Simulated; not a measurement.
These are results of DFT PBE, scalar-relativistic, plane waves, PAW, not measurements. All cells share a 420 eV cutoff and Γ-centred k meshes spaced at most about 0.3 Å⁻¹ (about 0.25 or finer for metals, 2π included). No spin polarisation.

These are static total energies at zero pressure.

**Question.** Order these relaxed structures of IrRu2 by energy, lowest first, with the energy over the lowest of them.
A.

```
CELL_PARAMETERS angstrom
4.28939 0.00000 0.00000
-2.14469 3.71472 0.00000
0.00000 0.00000 2.69768
ATOMIC_POSITIONS crystal
Ru 0.33333 0.66667 0.50000
Ru 0.66667 0.33333 0.50000
Ir 0.00000 0.00000 0.00000
```

B.

```
CELL_PARAMETERS angstrom
2.73044 0.00000 0.00000
-1.36522 2.36463 0.00000
0.00000 0.00000 13.02685
ATOMIC_POSITIONS crystal
Ru 0.33333 0.66667 0.91756
Ru 0.33333 0.66667 0.24576
Ru 0.66667 0.33333 0.08244
Ru 0.66667 0.33333 0.75424
Ir 0.33333 0.66667 0.58730
Ir 0.66667 0.33333 0.41270
```

C.

```
CELL_PARAMETERS angstrom
0.00000 3.53749 3.53749
3.53749 0.00000 3.53749
3.53749 3.53749 0.00000
ATOMIC_POSITIONS crystal
Ru 0.62500 0.62500 0.62500
Ru 0.12500 0.62500 0.62500
Ru 0.62500 0.62500 0.12500
Ru 0.62500 0.12500 0.62500
Ir 0.00000 0.00000 0.00000
Ir 0.25000 0.25000 0.25000
```

D.

```
CELL_PARAMETERS angstrom
0.00000 2.93549 2.93549
2.93549 0.00000 2.93549
2.93549 2.93549 0.00000
ATOMIC_POSITIONS crystal
Ru 0.25000 0.25000 0.25000
Ru 0.75000 0.75000 0.75000
Ir 0.00000 0.00000 0.00000
```

**Answer.** B (0 meV/atom), A (252 meV/atom), C (652 meV/atom), D (759 meV/atom). Forms: B P-3m1; A P6/mmm; C cubic Laves (C15) type, Fd-3m; D fluorite type, Fm-3m. Counting all near atoms (those within 1.25 times the shortest distance at each site; a plus sign parts nearer from farther groups): B has Ru 12, Ir 12; A has Ru 11, Ir 14; C has Ru 6+6, Ir 16; D has Ru 4+6, Ir 8. All come from invented guesses. The lowest form computed isn't among them: it has Ru and Ir ordered on hcp sites, space group P6_3/mmc (No. 194), 14.0 Å³/atom and lies 23 meV/atom below the best shown.

Spin–orbit coupling, which can matter for Ir, is left out. Cells relaxed within their symmetry can be saddle points. Some structure types and database cells were kept out of the candidates from the start, so a known form may be missing.
